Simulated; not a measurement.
A crystal relaxed with r2SCAN in a plane-wave code has space group P3m1 (No. 156) and a = 4.607 Å, c = 7.519 Å.

```json
{"atom": "Xx", "site": "1b", "x": "0.3333", "y": "0.6667", "z": "0.9973"}
{"atom": "Cd", "site": "1c", "x": "0.6667", "y": "0.3333", "z": "0.5020"}
{"atom": "Te", "site": "1b", "x": "0.3333", "y": "0.6667", "z": "0.3708"}
{"atom": "Te", "site": "1c", "x": "0.6667", "y": "0.3333", "z": "0.8799"}
```

r2SCAN gives a direct gap of 1.84 eV at Γ. With HSE06 the gap is 2.17 eV and direct, at Γ. PBE gives a direct gap of 1.32 eV at Γ. Meshes: r2SCAN 6×6×4, HSE06 6×6×2, PBE 6×6×4.

Task: Which element is Xx?
A. Mg
B. Be
C. Ba
D. Ca

Result: A. Xx is Mg: an ordered 4-atom cell of MgCdTe2 on the wurtzite lattice (P3m1). Around Mg lie 4 Te at 2.80–2.81 Å; around Cd lie 4 Te at 2.84 Å; around Te lie 1 Mg at 2.81 Å and 3 Cd at 2.84 Å; around Te lie 3 Mg at 2.80 Å and 1 Cd at 2.84 Å.

No spin polarisation. The prototype was imposed, so other structures may be more stable.

Spin-orbit coupling is left out, which matters wherever the heavy atoms make up the band edges.

The meshes of the hybrids are coarse, so their gaps aren't converged to the digits shown.

Run times: 6 timed runs behind this (inputs of 4 atoms) needed 27 s to 7.1 min of wall time each (median 90 s), on 2 threads of Intel Xeon at 2.5 GHz (Skylake/Cascade Lake). Among them: r2SCAN single point, 27 s; HSE06 single point, 7.1 min. The times give a sense of scale, and aren't a controlled comparison. The hosts were shared, and the program was a development build.
